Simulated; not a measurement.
# K₃NaS₂O₈: O-17 NMR of the central transition

Cell: a Materials Project structure (computed, not necessarily an observed phase) whose atoms were relaxed with PBE, the cell held.

```cif
data_K3NaS2O8
_symmetry_space_group_name_H-M 'P-3m1'
_symmetry_Int_Tables_number 164
_cell_length_a 5.7654
_cell_length_b 5.7654
_cell_length_c 7.4123
_cell_angle_alpha 90.000
_cell_angle_beta 90.000
_cell_angle_gamma 120.000
loop_
_atom_site_label
_atom_site_type_symbol
_atom_site_symmetry_multiplicity
_atom_site_Wyckoff_symbol
_atom_site_fract_x
_atom_site_fract_y
_atom_site_fract_z
K1 K 2 d 0.3333 0.6667 0.1795
K2 K 1 b 0.0000 0.0000 0.5000
Na Na 1 a 0.0000 0.0000 0.0000
S S 2 d 0.6667 0.3333 0.2669
O7 O 6 i 0.1920 0.8080 0.8043
O13 O 2 d 0.6667 0.3333 0.4661
```

One atom of each set is listed.

Method: Kohn–Sham DFT, r2SCAN, plane waves and PAW, scalar-relativistic, 500 eV cutoff, Γ-centred 5×5×3 k-points, Fermi–Dirac smearing 0.02 eV.

O-17 has I = 5/2 and Q = -25.58 mb (Pyykkö 2018); at 18.8 T its Larmor frequency is ν₀ = 108.6 MHz. Only the quadrupole interaction is simulated: positions count from each site's isotropic chemical shift, and J coupling is left out, as are shift anisotropy and dipolar coupling, which fast spinning averages.

**Question.** What does the O-17 spectrum (fast magic-angle spinning) show for each site?

**Answer.** 

| site | first shell | C_Q (MHz) | η | P_Q (MHz) | δ_QIS (ppm) | breadth (kHz) |
| --- | --- | --- | --- | --- | --- | --- |
| O7 | 1 S at 1.51 Å; also 1 Na at 2.40 Å, 4 K at 2.90–3.12 Å | -8.72 | 0.01 | 8.72 | -38.7 | 9.04 |
| O13 | 1 S at 1.48 Å; also 4 K at 2.63–3.34 Å | -8.48 | 0.00 | 8.48 | -36.6 | 8.52 |

δ_QIS = −(ν_Q²/30ν₀²)[I(I+1) − 3/4](1 + η²/3) × 10⁶ ppm with ν_Q = 3|C_Q|/[2I(2I−1)]; it falls as 1/B₀² in ppm, and the breadth as 1/B₀ in kHz.

An axis of threefold or higher order runs through O13, so V_zz lies along it and η is zero. At O7 V_zz points along its bond to S (within 1°).

The largest force is 0.7 eV/Å, so the atoms aren't at the calculated equilibrium and relaxing them would move these values.

The run took 21 s of wall time (21 s of CPU time) and 1.1 GiB at its peak, on 1 thread of Intel Xeon 6975P-C (Granite Rapids) (x86_64; 48 cores open to the job, memory cap 2.5 GiB, no GPU), a shared host with a load of 0.7 a core.
